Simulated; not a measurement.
2 trial structures of SiTe2

2 cells of SiTe2 were relaxed with r2SCAN+rVV10 in a PAW code. Simulated, non-magnetic, generated structures, which need not be known phases.

- 3R-MoS2 type: it is trigonal, R3m (No. 160); a = 3.857 Å, c = 18.124 Å in the conventional setting, 25.95 Å³ an atom. Si is surrounded by 6 Te at 2.82–2.86 Å; Te is surrounded by 3 Si at 2.86 Å; Te is surrounded by 3 Si at 2.82 Å.
- CdCl2 type: it is trigonal, R-3m (No. 166); a = 3.775 Å, c = 20.638 Å in the conventional setting, 28.31 Å³ an atom. Si is surrounded by 6 Te at 2.71 Å; Te is surrounded by 3 Si at 2.71 Å.

Energies are counted from the lowest cell, each relaxed with the functional named (k spacing about 0.3 1/Å); gaps are on the r2SCAN+rVV10 cells (d direct, i indirect).

| structure | space group | volume (Å³/atom) | E, r2SCAN+rVV10 (meV/atom) | gap, PBE (eV) | gap, r2SCAN (eV) |
| --- | --- | --- | --- | --- | --- |
| 3R-MoS2 type | R3m | 25.95 | 253 | none (overlap 2.07) | none (overlap 2.08) |
| CdCl2 type | R-3m | 28.31 | 0 | none (overlap 0.77) | none (overlap 0.76) |

Among these cells the lowest with r2SCAN+rVV10 is CdCl2 type, 253 meV an atom below the next, 3R-MoS2 type. Other structures, not computed here, could lie lower.

Spin-orbit coupling is left out, which matters wherever the heavy atoms make up the band edges.

Where bands overlap the cell is a metal at that level, and these k meshes limit energies, forces and stress.

Time and hardware: 8 timed runs behind this (inputs of 3 atoms) took 9.5 s to 2.3 min of wall time each (median 32 s), on 2 threads of Arm Neoverse N1 or Arm Neoverse V1. Among them: PBE band structure (2 runs), 9.5 to 9.7 s each; r2SCAN single point (2 runs), 15 to 17 s each; r2SCAN+rVV10 relaxation (2 runs), 2 to 2.3 min each. Each time covers all that its run computed. The hosts were shared with other jobs. The program was a development build.
